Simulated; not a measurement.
Method: DFT PBE, scalar-relativistic, plane waves, PAW. All cells share a 420 eV cutoff and Γ-centred k meshes spaced about 0.3 Å⁻¹ or finer (0.25 for metals, 2π included). No spin polarisation.

Relaxed structures of SiGe7, with energies over the first row. Coordination counts Ge atoms around Si (those within 1.25 times the shortest such distance or 1.15 times the sum of covalent radii).

| # | form | sites | V (Å³/atom) | coordination | ΔE (meV/atom) |
| --- | --- | --- | --- | --- | --- |
| 1 | P-4m2 | Si 1a; Ge 2g, 2f, 2g, 1d | 23.4 | Si 4 | 0 |
| 2 | R-3m | Si 6c; Ge 18h, 18h, 6c | 23.4 | Si 3 | 0 |
| 3 | P-43m | Si 1a; Ge 4e, 3c | 23.4 | Si 4 | 0 |

A further structure, relaxed alike:

```
Si Ge
1.0
     8.05425    0.00000    0.00000
    -4.02712    6.97518    0.00000
     0.00000    0.00000    6.64566
Si Ge
2 14
Cartesian
  0.0000 4.6501 3.3227
  4.0271 2.3251 6.6455
  1.9834 5.7952 2.5053
  0.0000 2.3599 2.5053
  -1.9834 5.7952 2.5053
  4.0271 2.3251 2.4428
  4.0271 4.6399 3.3261
  6.0319 1.1676 3.3261
  2.0224 1.1676 3.3261
  0.0000 4.6501 5.7657
  2.0047 5.8076 0.0033
  0.0000 2.3352 0.0033
  -2.0047 5.8076 0.0033
  4.0271 4.6153 5.8281
  6.0105 1.1800 5.8281
  2.0437 1.1800 5.8281
```

Problem. Place it among the others.

Solution. It is the highest, 15 meV/atom above row 1, with space group P6_3mc (No. 186) and 23.3 Å³/atom. Counting Ge atoms around Si, this cell and row 1 both have Si 4. Si is surrounded by 4 Ge at 2.43–2.44 Å; Ge on a site of symmetry m has 1 Si at 2.43 Å and 3 Ge at 2.49–2.50 Å; around Ge on a site of symmetry 3m lie 1 Si at 2.44 Å and 3 Ge at 2.48 Å; Ge on a second site of symmetry m has 4 Ge at 2.48–2.50 Å.

With atoms moved at random, row 1 and row 3 came back. Row 2 and the further cell had no clear such test and can be saddle points.

Wall-clock times, where recorded: PBE cell relaxation (4 runs, 8 to 16 atoms), 73 s to 8 min each on one thread; PBE phonon run, 10 min on 3 threads. They ran on Intel Xeon Platinum 8259CL (Skylake/Cascade Lake). Launch command of the longest: `dft run input.yaml --threads 3 --pin off --max-ram 7680MiB --backend cpu --events-out ev --progress --plain --runs-dir out`. This isn't a like-for-like benchmark. The hosts were shared, so the times are rough. The program was a development build.
